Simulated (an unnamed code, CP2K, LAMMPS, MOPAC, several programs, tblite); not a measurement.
Energy against volume for Zn3CdS4 as one 8-atom ordering (P-43m) on the zincblende lattice, at fixed shape and fractional coordinates, computed by several methods (PBE and r2SCAN, where shown, with plane waves in the unnamed code); the cell shown is that of r2SCAN. With free coordinates or axes held, a curve is too stiff, and on another method's shape its minimum isn't the method's own volume. Space group P-43m (No. 215), cubic; a = 5.511 Å in the conventional setting, 20.92 Å³ an atom. Around Zn lie 4 S at 2.35 Å; around S lie 3 Zn at 2.35 Å and 1 Cd at 2.51 Å; around Cd lie 4 S at 2.51 Å. All values are calculated for a non-magnetic cell, which may be hypothetical. Energies count from each curve's lowest point; fits are third-order Birch-Murnaghan.

```xyz
8
Lattice="5.5110 0.0000 0.0000 0.0000 5.5110 0.0000 0.0000 0.0000 5.5110" Properties=species:S:1:pos:R:3 pbc="T T T"
Zn    2.7555    0.0000    0.0000
S     4.2024    1.3085    1.3085
Zn    0.0000    2.7555    0.0000
S     1.3085    4.2024    1.3085
Zn    0.0000    0.0000    2.7555
S     1.3085    1.3085    4.2024
Cd    2.7555    2.7555    2.7555
S     4.2024    4.2024    4.2024
```

PBE/DZVP (CP2K), on the shape of the cell shown:

| V (Å³/atom) | E (meV/atom) |
| --- | --- |
| 18.411 | 138.65 |
| 19.666 | 46.25 |
| 20.921 | 5.02 |
| 22.177 | 0.00 |
| 23.432 | 26.27 |

The points scatter about a smooth fit, so no fit is quoted.

PM7 (MOPAC), on the shape of the cell shown, as a cluster of 64 atoms at the zone centre:
```
V (Å³/atom)  E (meV/atom)
     18.411        122.06
     19.666         26.70
     20.921          0.00
     22.177         19.13
     23.432         74.02
```
The points scatter about a smooth fit, so no fit is quoted.

light PBE (260 eV, its own mesh), on the shape of the cell shown:
```tsv
V (Å³/atom)	E (meV/atom)
19.248	74.51
20.085	47.10
20.921	0.68
21.758	14.51
22.595	0.00
23.432	32.33
```
The points scatter about a smooth fit, as a low cutoff and a light mesh can make them, so no fit is quoted.

GFN1-xTB (tblite), on the shape of the cell shown, as a cluster of 64 atoms at the zone centre:
```tsv
V (Å³/atom)	E (meV/atom)
18.411	255.18
19.666	128.95
20.921	52.68
22.177	12.80
23.432	0.00
```
This method gives a far smaller gap than DFT in a full basis, or none.
The lowest point is an end point, so the minimum isn't bracketed.

CdTeZnSeHgS0.sw (LAMMPS), on the shape of its own relaxed cell:

| V (Å³/atom) | E (meV/atom) |
| --- | --- |
| 19.811 | 25.17 |
| 20.443 | 5.76 |
| 21.075 | 0.00 |
| 21.708 | 5.03 |
| 22.340 | 18.97 |

V₀ = 21.07 Å³ an atom and B₀ = 92 GPa.

Spin-orbit coupling is left out.

Wall-clock times, where recorded: PBE single point in the unnamed code (6 runs, 8 atoms), 0.79 to 1.4 s each on 2 threads. They ran on Arm Neoverse V1. Each time covers all that its run computed. The hosts were shared, so the times are rough. The unnamed code was a development build.
